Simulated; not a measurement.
Single sheet of SiO2 (a trial structure of the 1T type):

```xyz
3
Lattice="2.6885 0.0000 0.0000 -1.3443 2.3283 0.0000 0.0000 0.0000 32.0000" Properties=species:S:1:pos:R:3 pbc="T T F"
Si    0.0000    0.0000   16.0000
O     0.0000    1.5522   16.9176
O     1.3443    0.7761   15.0824
```

These are results of DFT PBE+D3(BJ), scalar-relativistic, plane waves, PAW, not measurements. Plane waves to 420 eV, a k mesh through Γ of 12×12×1 on the computed 6-atom cell and Gaussian smearing (0.02 eV); no spin polarisation. The sheet is isolated along c (Coulomb cut-off).

Two copies are stacked at this cell; shifts count in fractions of a and b, turns are about the origin, and heights relax. Binding counts from two free sheets, negative where bound; one atom of each layer keeps its place in the plane.

Problem. Order the stackings from most to least strongly bound.
A. Upper layer shifted by (0, 0)
B. Upper layer turned by 180 degrees and shifted by (0.5, 0)
C. Upper layer turned by 180 degrees and shifted by (0.667, 0.333)
D. Upper layer turned by 180 degrees and shifted by (0.333, 0.667)
E. Upper layer shifted by (0.667, 0.333)
F. Upper layer turned by 180 degrees and shifted by (0, 0)
G. Upper layer shifted by (0.333, 0.667)
H. Upper layer shifted by (0.5, 0)

Solution. G (-20.9 meV/Å²), C (-20.7 meV/Å²), D (-20.7 meV/Å²), A (-20.3 meV/Å²), B (-19.9 meV/Å²), H (-18.2 meV/Å²), E (-16.4 meV/Å²), F (-16.3 meV/Å²).

Wall-clock times, where recorded: PBE+D3(BJ) cell relaxation (3 atoms), 19 s; PBE+D3(BJ) relaxation (8 runs, 6 atoms), 65 s to 3.5 min each. They ran on one thread of AMD EPYC 7R43 (Zen 3). Launch command: `dft run input.yaml --threads 1 --pin off --max-ram 2560MiB --backend cpu --events-out ev --progress --plain --runs-dir out`. Each time covers all that its run computed. The hosts were shared, so the times are rough. The program was a development build.
